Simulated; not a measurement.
# Relaxing GaSb in the wurtzite type

First guess:

```yaml
crystal:
  lattice:
    - [4.44920, 0.00000, 0.00000]
    - [-2.22460, 3.85312, 0.00000]
    - [0.00000, 0.00000, 7.25220]
  atoms:
    - { symbol: Ga, position: [0.33333, 0.66667, 0.00000] }
    - { symbol: Ga, position: [0.66667, 0.33333, 0.50000] }
    - { symbol: Sb, position: [0.33333, 0.66667, 0.37600] }
    - { symbol: Sb, position: [0.66667, 0.33333, 0.87600] }
```

The calculation used an electronic-structure code, DFT, PBE, PAW with the program's default frozen-core files, scalar-relativistic.

Cell and atoms relax within the symmetry of the start on a 10×10×5 k mesh with 0.05 eV Fermi–Dirac smearing.

The start is built from a prototype, known or not as a phase of this compound; the cutoff is 420 eV.

Spin–orbit coupling is left out, though it moves levels of the heavy atoms by tenths of an eV or more.

Task: What is the pressure of the first guess?

Result: -1.47 GPa.

Task: What does it relax to?

Result: a = 4.379 Å, b = 4.379 Å, c = 7.220 Å, α = 90.00°, β = 90.00°, γ = 120.00° (conventional cell), 29.97 Å³ per atom:
```
CELL_PARAMETERS angstrom
4.37907 0.00000 0.00000
-2.18954 3.79239 0.00000
0.00000 0.00000 7.21965
ATOMIC_POSITIONS crystal
Ga 0.33333 0.66667 0.00098
Ga 0.66667 0.33333 0.50098
Sb 0.33333 0.66667 0.37502
Sb 0.66667 0.33333 0.87502
```

Task: How much energy does the relaxation release?

Result: 6 meV/atom.

Timing: the run behind this (4 atoms in its input) took 85 s of wall time on one thread of Arm Neoverse V1, with a peak memory of 0.42 GiB. The command was `dft run input.yaml --threads 1 --pin off --max-ram 3072MiB --backend cpu --events-out ev --progress --plain --runs-dir out`. The host was shared, so the time is rough. The program was a development build.
